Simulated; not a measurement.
Method: DFT PBE, scalar-relativistic, plane waves, PAW. Settings: cutoff 420 eV, Γ-centred meshes spaced at most about 0.3 Å⁻¹, and about 0.25 Å⁻¹ or finer for metals (2π included), Gaussian smearing. No spin polarisation.

Temperature and zero-point effects are left out.

Two forms of ScGa2AsP2 were relaxed alike.

A.

```
Sc Ga P As
1.0
     4.92747    0.00000    0.00000
     0.00000    4.92747    0.00000
     0.00000    0.00000    5.36400
Sc Ga P As
1 2 2 1
Direct
  0.00000 0.00000 0.00000
  0.00000 0.00000 0.50000
  0.50000 0.50000 0.00000
  0.00000 0.50000 0.50000
  0.50000 0.00000 0.50000
  0.50000 0.50000 0.50000
```

B.

```
Sc Ga P As
1.0
     4.95073    0.00000    0.00000
     0.00000    4.95073    0.00000
     0.00000    0.00000    5.15007
Sc Ga P As
1 2 2 1
Direct
  0.00000 0.00000 0.50000
  0.00000 0.50000 0.00000
  0.50000 0.00000 0.00000
  0.50000 0.50000 0.28601
  0.50000 0.50000 0.71399
  0.00000 0.00000 0.00000
```

**Question.** Which is lower in energy, and by how much?

**Answer.** B is lower, by 242 meV/atom. A has space group P4/mmm (No. 123), 21.7 Å³/atom and no gap on its mesh; B has space group P4/mmm (No. 123), 21.0 Å³/atom and no gap. Counting As or P atoms around Ga and Sc (for each partner element, those within 1.25 times its shortest distance or 1.15 times the sum of covalent radii, where it is the nearest in units of that sum or under 1.3; a plus sign parts groups by distance over the sum of covalent radii; the shortest distance is added where it exceeds 1.18 times the sum of covalent radii; a slash parts the counts of unlike sites), A has Sc 8 from 3.6 Å, Ga 2/4 and B has Sc 2, Ga 2+4. B holds P–P pairs (shortest 2.20 Å); in A the shortest P–P distance is 3.48 Å. The denser one is the lower, and pressure would at first widen the difference. Even the lower one lies +0.06 eV/atom against the reference forms of the elements (uncorrected), so neither is stable at this level. Both come from invented guesses. The lowest form computed isn't among them: it has space group P-4m2 (No. 115), 18.0 Å³/atom and lies 0.38 eV/atom below the best shown.

Cells relaxed within their symmetry can be saddle points. Some structure types and database cells were kept out of the candidates from the start, so a known form may be missing.
